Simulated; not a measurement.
## Mo2C3: competing structures

Computed with an electronic-structure code, DFT PBE, scalar-relativistic, plane waves, PAW. All cells share a 420 eV cutoff and Γ-centred k meshes spaced at most about 0.3 Å⁻¹ (about 0.25 or finer for metals, 2π included). Spin is collinear in cells that carry moments; the others ran without spin or lost their moments.

The zero of energy is the elements' standard structures at the same level; no fitted shifts are applied.

Temperature and zero-point effects are left out. Larger cells and other orderings weren't all tried, so the list isn't exhaustive. The k mesh leaves some 4 meV/atom of noise in the energy of each metallic cell. No dispersion correction is applied, so the spacing and binding between layers, chains or molecules are poorly described (R-3m), and this can change margins and order among such cells. Kohn–Sham gaps at this level usually fall short of measured ones. The reference form of C is held partly by dispersion forces, which this level lacks. Another magnetic order may lie lower.

Invented guesses were relaxed alike, and ends that match in structure, energy and magnetic state were merged. ΔE counts from the first row. Coordination counts C atoms around Mo (those within 1.25 times the shortest such distance or 1.15 times the sum of covalent radii; a plus sign parts nearer from farther groups; the shortest distance is added where it is long for a bond; a slash parts the counts of unlike sites). The ends were matched against large subsets of the Crystallography Open Database and the Materials Project, so a missing match doesn't prove that a structure is unreported.

```
#                                        reached from      type and space group  atoms  Å³/atom        coordination  ΔE (meV/atom)  gap on mesh (eV)           moments  in databases
1                     A-type sesquioxide type (P-3m1)           P-3m1 (No. 164)      5      9.4              Mo 4+3              0              0.00              none      no match
2  a relaxed cell, shaken at random and relaxed again             Amm2 (No. 38)      5     14.3                Mo 4            317              0.00              none      no match
3                                         random cell          P4/mmm (No. 123)      5     14.2                Mo 4            320              0.00              none      no match
4                             tetradymite type (R-3m)            R-3m (No. 166)      5     13.6              Mo 3+3            403              0.20              none      no match
5                                corundum type (R-3c)  corundum, R-3c (No. 167)     10     11.7                Mo 6            466              0.00              none      no match
6              Ce2O3 type (P321), changed on relaxing           P-62m (No. 189)      5      9.8                Mo 6            470              0.00              none      no match
7                                         random cell           Pm-3m (No. 221)      5     12.7  Mo 6/12 from 2.8 Å           1522              0.00  parallel, 2.0 μB      no match
8                                         random cell           Fd-3m (No. 227)     10     15.4                Mo 2           2599              0.00              none      no match
```

The lowest: Space group P-3m1 (No. 164), trigonal, a = 2.782 Å, c = 7.003 Å. Mo has 3 C at 2.12 Å, 1 C at 2.26 Å, 3 C at 2.54 Å and 6 Mo at 2.78 Å; C on a site of symmetry -3m is surrounded by 6 Mo at 2.12 Å; around C on a site of symmetry 3m lie 3 C at 1.63 Å, 1 Mo at 2.26 Å and 3 Mo at 2.54 Å. Its energy over the elements is +0.57 eV/atom. It can't be a ground state, since the elements alone are lower. An observed structure of this formula, if there is one, may be missing.

```
Mo C
1.0
     2.78181    0.00000    0.00000
    -1.39090    2.40911    0.00000
     0.00000    0.00000    7.00261
Mo C
2 3
Direct
  0.33333 0.66667 0.19760
  0.66667 0.33333 0.80240
  0.00000 0.00000 0.00000
  0.33333 0.66667 0.52097
  0.66667 0.33333 0.47903
```

The second: Space group Amm2 (No. 38), orthorhombic, a = 5.421 Å, b = 5.079 Å, c = 5.186 Å. Mo has 4 C at 2.29 Å, 1 Mo at 2.36 Å and 3 Mo at 2.60–2.72 Å; C on a site of symmetry m has 1 C at 1.31 Å and 4 Mo at 2.29 Å; C on a site of symmetry mm2 is surrounded by 2 C at 1.31 Å. Counting C atoms around Mo, the first has Mo 4+3 and the second has Mo 4. The first holds C–C nets (shortest 1.63 Å); the second holds C–C units of three or more atoms (shortest 1.31 Å). Cells relaxed within their symmetry can be saddle points. Some structure types and database cells were kept out of the candidates from the start, so a known form may be missing.
